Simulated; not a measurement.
All numbers below come from an electronic-structure code, DFT PBE, scalar-relativistic, plane waves, PAW. All cells share a 420 eV cutoff and Γ-centred k meshes spaced at most about 0.3 Å⁻¹ (about 0.25 or finer for metals, 2π included). No spin polarisation.

Temperature and zero-point effects are left out.

Compare these two cells of Mg2Ni3Se5, each relaxed at this level.

A.

```
CELL_PARAMETERS angstrom
-1.83701 1.83701 13.07221
1.83701 -1.83701 13.07221
1.83701 1.83701 -13.07221
ATOMIC_POSITIONS crystal
Mg 0.19787 0.19787 0.00000
Mg 0.80213 0.80213 0.00000
Ni 0.59619 0.59619 0.00000
Ni 0.40381 0.40381 0.00000
Ni 0.00000 0.00000 0.00000
Se 0.69342 0.69342 0.00000
Se 0.30658 0.30658 0.00000
Se 0.91068 0.91068 0.00000
Se 0.50000 0.50000 0.00000
Se 0.08932 0.08932 0.00000
```

B.

```
CELL_PARAMETERS angstrom
-1.81644 1.81644 13.63742
1.81644 -1.81644 13.63742
1.81644 1.81644 -13.63742
ATOMIC_POSITIONS crystal
Mg 0.90404 0.90404 0.00000
Mg 0.09596 0.09596 0.00000
Ni 0.50000 0.50000 0.00000
Ni 0.70317 0.70317 0.00000
Ni 0.29684 0.29684 0.00000
Se 0.00000 0.00000 0.00000
Se 0.61411 0.61411 0.00000
Se 0.21050 0.21050 0.00000
Se 0.78950 0.78950 0.00000
Se 0.38589 0.38589 0.00000
```

Question: Which placement of the atoms is lower in energy, and by how much?

Answer: A is lower, by 13 meV/atom. The two share one framework of sites and differ in which element sits where. A has Mg and Ni ordered on rock salt sites, space group I4/mmm (No. 139), 17.6 Å³/atom and no gap on its mesh; B has Mg and Ni ordered on rock salt sites, space group I4/mmm (No. 139), 18.0 Å³/atom and no gap. Counting Se atoms around Mg and Ni (those within 1.25 times the shortest such distance or 1.15 times the sum of covalent radii, 1.27 where that leaves under three; a plus sign parts nearer from farther groups; a slash parts the counts of unlike sites), A has Mg 4+2, Ni 2+4/6 and B has Mg 5+1, Ni 4+2/6. In A, around Mg lie 4 Se at 2.60 Å and 2 Se at 2.84 Å; Ni on a site of symmetry 4mm has 6 Se at 2.51–2.60 Å; around Se on a site of symmetry 4mm lie 1 Ni at 2.54 Å, 4 Mg at 2.60 Å and 1 Mg at 2.84 Å; 3 more sites not described. In B, around Mg lie 5 Se at 2.62 Å and 1 Se at 3.12 Å; Ni on a site of symmetry 4/mmm has 4 Se at 2.57 Å and 2 Se at 3.11 Å; Se on a site of symmetry 4/mmm is surrounded by 4 Ni at 2.57 Å and 2 Mg at 2.62 Å; 3 more sites not described. Both come from invented guesses. Shaken at random and relaxed again, B came back.

For metals, differences of a few meV/atom aren't resolved. No Hubbard U is applied to the 3d shell of Ni. Cells without such a test can be saddle points.
